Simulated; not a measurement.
**TiO, a known structure type with other elements, at an estimated volume**

```
CELL_PARAMETERS angstrom
0.00000 2.25639 2.25639
2.25639 0.00000 2.25639
2.25639 2.25639 0.00000
ATOMIC_POSITIONS crystal
Ti 0.00000 0.00000 0.00000
O 0.50000 0.50000 0.50000
```

Single point with PBE, spin-orbit coupling. Cutoff 420 eV, PAW datasets, 13×13×13 Γ-centred k mesh, fermi-dirac filling (width 0.0328 eV).

The state carries no moments; the state need not be the lowest.

Q: What does the stress say?

A: The pressure is -24.5 GPa (compression positive), so with the atoms held at these fractions the cell would first shrink.

Q: Are the atoms at rest?

A: The forces vanish by the symmetry of the sites.

Q: Which element gives electrons and which takes them?

A: Bader charges in e: Ti +1.52, O -1.52. In the mean Ti gives up most and O takes most.

Q: What is the formation energy?

A: -2.12 eV an atom against the elements' usual phases (free molecules for gases, crystals otherwise, with no correction for O₂ or N₂), so it is bound against them; other compounds may still compete. Relaxing would lower it.

Q: Is there a gap?

A: It is a metal, with about 1.6 states/eV a cell as the mean within 0.25 eV of the Fermi level, mostly Ti d (89 %).

Origin: a known structure type with other elements, at an estimated volume, so it need not be a known compound. Caveats: correlation that this level lacks may open a gap in such a compound; atoms or cell far from equilibrium; the SCF threshold is loose for a stress.

Run time: the run behind this (2 atoms in its input) took 81 s (wall time) on 2 threads (processor not recorded). The program was a development build.
